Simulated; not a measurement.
Method: DFT PBE, scalar-relativistic, plane waves, PAW. Settings: cutoff 420 eV, Γ-centred meshes spaced at most about 0.3 Å⁻¹, and about 0.25 Å⁻¹ or finer for metals (2π included), Gaussian smearing. Spin is collinear in cells that carry moments; the others ran without spin or lost their moments.

Each guess is relaxed in cell and atoms at zero pressure, on a coarse mesh first where it starts far from rest and then on a converged one. The steps can't lower the symmetry of the start, but it can rise. Energies are static (0 K, no zero-point motion).

Two unrelaxed guesses for W₂Br₃:

A.

```
W Br
1.0
     4.79036    0.00000    0.00000
    -2.39518    4.14857    0.00000
     0.00000    0.00000    8.39098
W Br
2 3
Cartesian
  0.0000 0.0000 1.3426
  0.0000 0.0000 7.0483
  2.3952 0.0000 4.1955
  -1.1976 2.0743 4.1955
  1.1976 2.0743 4.1955
```

B.

```
W Br
1.0
     5.35309    0.00000    0.00000
     0.00000    5.35309    0.00000
     0.00000    0.00000    5.35309
W Br
2 3
Cartesian
  2.6765 2.6765 2.6765
  0.0000 0.0000 0.0000
  2.6765 0.0000 0.0000
  0.0000 2.6765 0.0000
  0.0000 0.0000 2.6765
```

Task: Do they relax into the same structure? If not, which is lower?

Result: No. B ends lower, by 135 meV/atom. A: P6/mmm at 33.4 Å³/atom → P6/mmm at 30.7 Å³/atom; B: Pm-3m at 30.7 Å³/atom → Pm-3m at 28.9 Å³/atom. Counting Br atoms around W (those within 1.25 times the shortest such distance or 1.15 times the sum of covalent radii, 1.27 where that leaves under three; the shortest distance is added where it exceeds 1.18 times the sum of covalent radii; a slash parts the counts of unlike sites), the end of A has W 6 and the end of B has W 6/12 from 3.7 Å. End of A. Conventional cell: a = 6.030 Å, c = 4.867 Å. Around W lie 1 W at 2.12 Å, 1 W at 2.75 Å and 6 Br at 3.31 Å; Br has 4 Br at 3.01 Å and 4 W at 3.31 Å. End of B. Conventional cell: a = 5.245 Å. W on its first site is surrounded by 12 Br at 3.71 Å; W on its second site is surrounded by 6 Br at 2.62 Å; around Br lie 2 W at 2.62 Å, 4 W at 3.71 Å and 8 Br at 3.71 Å.

Ends held by symmetry can be saddle points. Neither end is the lowest form computed: that has space group C2 (No. 5) and lies 1.43 eV/atom below the better end. Even the lowest of the cells shown lies +1.61 eV/atom against the elements. Spin–orbit coupling, which can matter for W, is left out. In P6/mmm an odd number of electrons in the primitive cell allows no gap without spin; a larger cell or a magnetic state could open one. A magnetic state wasn't ruled out in cells without spin, among them P6/mmm. The magnetic state reached may not be the lowest. Some types were kept out of the candidates beforehand, so the set may lack a known form.
